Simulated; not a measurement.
# Relaxing an invented Y₃F structure

The calculation used DFT PBE, scalar-relativistic, plane waves, PAW. Cutoff 420 eV, Gaussian smearing, Γ-centred meshes. Cell and atoms relax first on a coarse mesh and then on a finer one. In between, the cell is made exact in the group found at 0.06 Å. In metals the finer mesh still leaves noise of several meV/atom or more. The steps can't lower the symmetry of their start. No spin polarisation.

The guess for Y₃F was made by a generator: random cell by space group and Wyckoff sites (P6/mmm, No. 191). Its size is a rough estimate.

```
CELL_PARAMETERS angstrom
3.37676 0.00000 0.00000
-1.68838 2.92436 0.00000
0.00000 0.00000 6.06598
ATOMIC_POSITIONS crystal
Y 0.50000 0.00000 0.00000
Y 0.00000 0.50000 0.00000
Y 0.50000 0.50000 0.00000
F 0.00000 0.00000 0.00000
```

Energies over the elements count from the elements' standard structures at the same level (F₂ as a molecule), with no fitted energy shifts.

Question: What does it relax into?

Answer: The symmetry stays P6/mmm (No. 191). The volume per atom grows by 90.9 %, from 15.0 to 28.6 Å³. The shortest distance goes from 1.69 Å (Y–F and Y–Y) to 3.13 Å (Y–F and Y–Y). The ratio c/a of the conventional cell changes by a factor of 0.30. The energy falls by about 28.2 eV/atom (the start's value is from the coarse mesh). Conventional cell: a = 6.267 Å, c = 3.362 Å. Y is surrounded by 2 F at 3.13 Å, 4 Y at 3.13 Å and 2 Y at 3.36 Å; F is surrounded by 6 Y at 3.13 Å and 2 F at 3.36 Å.

```cif
data_structure
_symmetry_space_group_name_H-M 'P6/mmm'
_symmetry_Int_Tables_number 191
_cell_length_a 6.2667
_cell_length_b 6.2667
_cell_length_c 3.3620
_cell_angle_alpha 90.000
_cell_angle_beta 90.000
_cell_angle_gamma 120.000
_cell_volume 114.34
loop_
_atom_site_label
_atom_site_type_symbol
_atom_site_symmetry_multiplicity
_atom_site_Wyckoff_symbol
_atom_site_fract_x
_atom_site_fract_y
_atom_site_fract_z
_atom_site_occupancy
Y1 Y 3 f 0.50000 0.00000 0.00000 1
F1 F 1 a 0.00000 0.00000 0.00000 1
```

Question: Give its energy and gap.

Answer:

- Formation energy: −0.09 eV/atom
- Gap on the 9×9×14 mesh of the 4-atom cell: 0 eV (a metal)

The last run used Gaussian smearing of 0.10 eV. The cell is a metal run without spin; a magnetic state may lie lower. A structure relaxed within its symmetry needn't be a true minimum. Another cell of Y3F relaxed alike, in Pm-3m, lies 63 meV/atom lower, so this cell isn't the stable form at this level.

Wall-clock times with 4 atoms in the input, where recorded: PBE single point, 3.9 s; PBE cell relaxation (4 runs), 6.1 to 91 s each. They ran on one thread of Intel Xeon Platinum 8375C (Ice Lake). Launch command: `dft run input.yaml --threads 1 --pin off --max-ram 2048MiB --backend cpu --events-out ev --progress --plain --runs-dir out`. This isn't a like-for-like benchmark. The hosts were shared with other jobs. The program was a development build.
